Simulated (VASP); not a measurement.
System: Fe$_{2}$O, 3 atoms in the cell.

The calculation used VASP, PBE+U, plane waves, standard recommended PAW potentials.

Cutoff 680 eV; orbitals from an earlier step on the same cell; potentials O Fe_pv; PREC = Accurate; k-mesh 3×3×3 Γ-centred; Fermi–Dirac smearing of 0.15 eV; starting moments Fe2 2.9, Fe3 -2.9 μB; U(eff) = 4 eV on Fe d (Dudarev, sphere projectors).

```
CELL_PARAMETERS angstrom
2.62778 -0.02655 -0.02192
-1.33688 2.31821 -0.03890
-0.03579 -0.09402 4.29169
ATOMIC_POSITIONS crystal
O 0.47113 0.62862 0.88221
Fe 0.76196 0.25529 0.14928
Fe 0.08931 0.97790 0.65507
```

(1) Is the cell under compression or tension, and by how much?

(2) Which atom feels the largest force? Give all forces.

(3) What net moment does the cell keep?

Answers

(1) The pressure is 99.80 GPa, so at these settings the cell is compressed and would expand.

(2) Fe3, 8.462 eV/Å.

```json
{"atom": "O1", "Fx (eV/Å)": "-2.306", "Fy (eV/Å)": "-1.099", "Fz (eV/Å)": "2.425", "moment (μB)": "-0.02"}
{"atom": "Fe2", "Fx (eV/Å)": "0.047", "Fy (eV/Å)": "1.383", "Fz (eV/Å)": "5.724", "moment (μB)": "3.16"}
{"atom": "Fe3", "Fx (eV/Å)": "2.259", "Fy (eV/Å)": "-0.284", "Fz (eV/Å)": "-8.150", "moment (μB)": "-3.08"}
```
Site moments are counted near each atom and needn't add up to the net moment.

(3) 0.00 μB per cell.

VASP prints the stress at a fixed plane-wave basis, so it holds the Pulay stress of this cutoff.

The k-mesh is coarse, so these values belong to this mesh and can lie far from the converged ones. The cell is a model and need not be the structure known for this compound. With open shells the self-consistent state may not be the lowest one.

Cost: the VASP run behind this (3 atoms in its input) needed 55 s of wall time on one MPI rank (processor not recorded). The command was `vasp_std`. The host was shared with other jobs.
